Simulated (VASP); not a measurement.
# VASP 6.6.1 run: Mg2Sn

INCAR

```
EDIFFG = -5E-3
LREAL = .FALSE.
IBRION = 2
LCHARG = .FALSE.
ISMEAR = -1
NSW = 40
NELM = 120
PREC = Accurate
PSTRESS = 100
ENCUT = 600
LWAVE = .FALSE.
EDIFF = 1E-7
NBANDS = 49
GGA = 91
LASPH = .TRUE.
SIGMA = 0.02
ISIF = 3
```

KPOINTS

```
KPOINTS created by Atomic Simulation Environment
0
Gamma
6 6 6
0 0 0
```

POSCAR

```
Sn Mg
 1.0000000000000000
     0.0000000000000000    3.2922359870000002    3.2922359870000002
     3.2922359870000002    0.0000000000000000    3.2922359870000002
     3.2922359870000002    3.2922359870000002    0.0000000000000000
 Sn  Mg
   1   2
Cartesian
  0.0000000000000000  0.0000000000000000  0.0000000000000000
  1.6461179935000001  1.6461179935000001  1.6461179935000001
  4.9383539805000005  4.9383539805000005  4.9383539805000005
```

The recommended PBE PAW datasets give the neutral cell 18 valence electrons.

Command

```
mpirun -np 1 vasp_std
```

OSZICAR

```
N       E                     dE             d eps       ncg     rms          rms(c)
DAV:   1     0.181605020957E+03    0.18161E+03   -0.61385E+03  1942   0.434E+02
DAV:   2     0.218349355885E+02   -0.15977E+03   -0.13839E+03  1704   0.222E+02
DAV:   3    -0.653734568987E+01   -0.28372E+02   -0.27894E+02  1874   0.473E+01
DAV:   4    -0.764322002517E+01   -0.11059E+01   -0.11047E+01  1912   0.954E+00
DAV:   5    -0.765975582989E+01   -0.16536E-01   -0.16534E-01  2000   0.121E+00    0.357E+00
DAV:   6    -0.742873683018E+01    0.23102E+00   -0.61680E-02  2117   0.603E-01    0.208E+00
DAV:   7    -0.735965579567E+01    0.69081E-01   -0.69515E-02  1992   0.966E-01    0.398E-01
DAV:   8    -0.736098094046E+01   -0.13251E-02   -0.78369E-03  2302   0.354E-01    0.188E-01
DAV:   9    -0.736137066882E+01   -0.38973E-03   -0.42814E-04  1856   0.593E-02    0.600E-02
DAV:  10    -0.736133721534E+01    0.33453E-04   -0.73114E-05  2390   0.438E-02    0.123E-02
...
DAV:   1    -0.737008494792E+01   -0.41075E+00   -0.20671E+00  2187   0.106E+01    0.250E+00
DAV:   2    -0.717651648235E+01    0.19357E+00   -0.15376E-01  2181   0.275E+00    0.109E+00
DAV:   3    -0.713883203973E+01    0.37684E-01   -0.51025E-02  2338   0.138E+00    0.235E-01
DAV:   4    -0.713639552751E+01    0.24365E-02   -0.29721E-03  1820   0.192E-01    0.119E-01
DAV:   5    -0.713576224716E+01    0.63328E-03   -0.18523E-04  2070   0.316E-02    0.303E-02
DAV:   6    -0.713564080787E+01    0.12144E-03   -0.69752E-05  2061   0.406E-02    0.837E-03
DAV:   7    -0.713563644759E+01    0.43603E-05   -0.19467E-06  2341   0.511E-03    0.524E-03
DAV:   8    -0.713563664051E+01   -0.19292E-06   -0.90480E-08  1883   0.961E-04    0.108E-03
DAV:   9    -0.713563667204E+01   -0.31535E-07   -0.37667E-09  1124   0.369E-04
   3 F= -.29876776E+01 E0= -.29872929E+01  d E =-.807686E-01
```

From OUTCAR

```
k-points           NKPTS =     16   k-points in BZ     NKDIM =     16   number of bands    NBANDS=     49

   NELECT =      18.0000    total number of electrons

   dimension x,y,z NGX =    40 NGY =   40 NGZ =   40
   dimension x,y,z NGXF=    80 NGYF=   80 NGZF=   80

  energy-cutoff  :      600.00
  volume of cell :       66.46
      direct lattice vectors                 reciprocal lattice vectors
     0.000000000  3.214931207  3.214931207    -0.155524323  0.155524323  0.155524323
     3.214931207 -0.000000000  3.214931207     0.155524323 -0.155524323  0.155524323
     3.214931207  3.214931207  0.000000000     0.155524323  0.155524323 -0.155524323

 k-points in reciprocal lattice and weights: KPOINTS created by Atomic Simulation Env
   0.00000000  0.00000000  0.00000000       0.005
   0.16666667  0.00000000  0.00000000       0.037
   0.33333333  0.00000000  0.00000000       0.037
   0.50000000  0.00000000  0.00000000       0.019
   0.16666667  0.16666667  0.00000000       0.028
   0.33333333  0.16666667  0.00000000       0.111
   0.50000000  0.16666667  0.00000000       0.111
  -0.33333333  0.16666667  0.00000000       0.111
   ...

 E-fermi :   5.4040

 k-point     1 :       0.0000    0.0000    0.0000
  band No.  band energies     occupation
      1     -15.6234      2.00000
      2     -15.6234      2.00000
      3     -15.6234      2.00000
      4     -15.5645      2.00000
      5     -15.5645      2.00000
      6      -4.4380      2.00000
      7       5.3984      1.13980
      8       5.3984      1.13980
      9       5.3984      1.13979
     10       7.7342      0.00000
     11       7.8117      0.00000
     12       7.8117      0.00000
     13       7.8117      0.00000
     14      10.5132      0.00000
     15      11.1292      0.00000
     16      11.1292      0.00000
     17      11.7074      0.00000
     18      11.7074      0.00000
     19      11.7074      0.00000
     20      15.9265      0.00000
     21      23.2286      0.00000
     22      23.2286      0.00000
     23      23.2286      0.00000
     24      23.8557      0.00000
     25      23.8557      0.00000
     26      23.8557      0.00000
     27      25.3769      0.00000
     28      25.3769      0.00000
     29      25.3781      0.00000
     30      25.3781      0.00000
     31      25.3781      0.00000
     32      29.9079      0.00000
     33      29.9079      0.00000
     34      31.1847      0.00000
     35      31.1847      0.00000
     36      31.1847      0.00000
     37      33.7772      0.00000
     38      34.9403      0.00000
     39      35.4980      0.00000
     40      35.4980      0.00000
     41      35.4980      0.00000
     42      35.6773      0.00000
     43      35.6773      0.00000
     44      35.6773      0.00000
     45      35.8696      0.00000
     46      35.8696      0.00000
     47      35.8763      0.00000
     48      35.8799      0.00000
     49      35.8799      0.00000

 ...

  Total        4.1483656      4.1483656      4.1483656     -0.0000000     -0.0000000      0.0000000
  in kB      100.0097992    100.0097992    100.0097992     -0.0000000     -0.0000000      0.0000000
  external PRESSURE =       0.0097992 kB  Pullay stress =     100.0000000 kB

 POSITION                                       TOTAL-FORCE (eV/Angst)
 -----------------------------------------------------------------------------------
      0.00000      0.00000      0.00000        -0.000000     -0.000000      0.000000
      1.60747      1.60747      1.60747         0.000000      0.000000     -0.000000
      4.82240      4.82240      4.82240        -0.000000     -0.000000      0.000000
 -----------------------------------------------------------------------------------
    total drift:                               -0.000000      0.000000     -0.000000

  FREE ENERGIE OF THE ION-ELECTRON SYSTEM (eV)
  ---------------------------------------------------
  free  energy   TOTEN  =        -7.1356366720 eV

  energy  without entropy=       -7.1348674168  energy(sigma->0) =       -7.13525204
```

| ionic step | ΔH (meV/atom) | volume (Å³) | largest force (eV/Å) | pressure (GPa) | electronic steps |
| --- | --- | --- | --- | --- | --- |
| 1 | 0.0 | 71.37 | 0.000 | 5.03 | 13 |
| 2 | -19.0 | 64.01 | 0.000 | 13.21 | 10 |
| 3 | -26.9 | 66.46 | 0.000 | 10.00 | 9 |

It converged. Results: relaxed cell vector lengths 4.547, 4.547, 4.547 Å; relaxed cell volume 66.46 Å³.

On sound settings the PBE relaxation ends at 78.86 Å³.

The run took about 2.7 min on one core of a shared host (Intel Xeon Platinum 8488C) and held 0.27 GiB at most.
